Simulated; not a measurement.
**Pressure against volume in Ba3Bi2**

The cell was found from a structure generator's guess, not taken from experiment.

Computed with an electronic-structure code, DFT PBE, scalar-relativistic, plane waves, PAW. Plane waves to 420 eV, a 6×6×6 mesh through Γ for the 5-atom cell and 0.02 eV Gaussian smearing; no spin polarisation.

```
Ba Bi
1.0
     6.01558    0.00000    0.00000
    -3.00779    5.20964    0.00000
     0.00000    0.00000    7.55920
Ba Bi
3 2
Direct
  0.33333 0.66667 0.80649
  0.66667 0.33333 0.19351
  0.00000 0.00000 0.50000
  0.33333 0.66667 0.28910
  0.66667 0.33333 0.71090
```

The cell was set to several volumes, with shape and atoms relaxed at each where symmetry leaves them free. Pressure is positive in compression, and energies count from the lowest row.

```csv
row,V (Å³/atom),P (GPa),ΔE (meV/atom),gap on mesh (eV)
1,41.694,3.80,60.0,0.00
2,43.115,2.62,31.7,0.06
3,44.537,?,?,?
4,45.958,0.75,3.1,0.24
5,47.380,0.00,0.0,0.30
6,48.801,-0.65,3.0,0.33
7,50.222,-1.14,10.8,0.33
8,52.117,-1.36,26.6,0.54
```

Problem. Find B = −V·ΔP/ΔV from rows 4 and 6 and from rows 1 and 2, and from the two its slope B′ and its value B0 at zero pressure.

Solution. Rows 4 and 6 give −(45.958 + 48.801)/2 × (-0.65 − (0.75))/(48.801 − 45.958) = 23.3 GPa at a mean pressure of 0.05 GPa. Rows 1 and 2 give −(41.694 + 43.115)/2 × (2.62 − (3.80))/(43.115 − 41.694) = 35.2 GPa at a mean pressure of 3.21 GPa. So B′ = (35.2 − 23.3)/(3.21 − (0.05)) = 3.77 and B0 = 23.3 − 3.77 × (0.05) = 23.1 GPa. A third-order Birch–Murnaghan fit to all the energies gives B0 = 21.7 GPa and B′ = 5.2.

Problem. Estimate the pressure and energy of row 3.

Solution. From row 5, V0 = 47.380 × (1 + (0.00)/23.1) = 47.380 Å³/atom. Murnaghan's form P = (B0/B′)·[(V0/V)^B′ − 1] gives (23.1/3.77) × [(47.380/44.537)^3.77 − 1] = 1.61 GPa; the computed pressure is 1.59 GPa, so the estimate is off by +0.02 GPa. The work of compression from row 4, with the mean of the two pressures, gives ΔE = 3.1 + (1.61 + 0.75)/2 × (45.958 − 44.537)/160.2 × 1000 = 13.6 meV/atom (1 eV/Å³ = 160.2 GPa); the computed value is 13.2 meV/atom. Its gap on the mesh is 0.14 eV.

Spin–orbit coupling, which can matter for Bi, is left out. Kohn–Sham gaps at this level usually fall short of measured ones. The missing spin–orbit coupling can work the other way here. Small gaps are read on the mesh alone, and bands can cross between its points. All volumes keep the k mesh of the relaxed cell. A later test with randomly moved atoms came back to the same energy, though modes that don't fit the test's cell weren't probed.

Wall time of the runs with 5 atoms in the input, where recorded: PBE cell relaxation (2 runs), 11 to 26 s each; PBE fixed-volume relaxation (7 runs), 25 to 82 s each. They ran on one thread of AMD EPYC 9R45 (Zen 5). Launch command: `dft run input.yaml --threads 1 --pin off --max-ram 2560MiB --backend cpu --events-out ev --progress --plain --runs-dir out`. The times give a sense of scale, and aren't a controlled comparison. The hosts were shared, and the program was a development build.
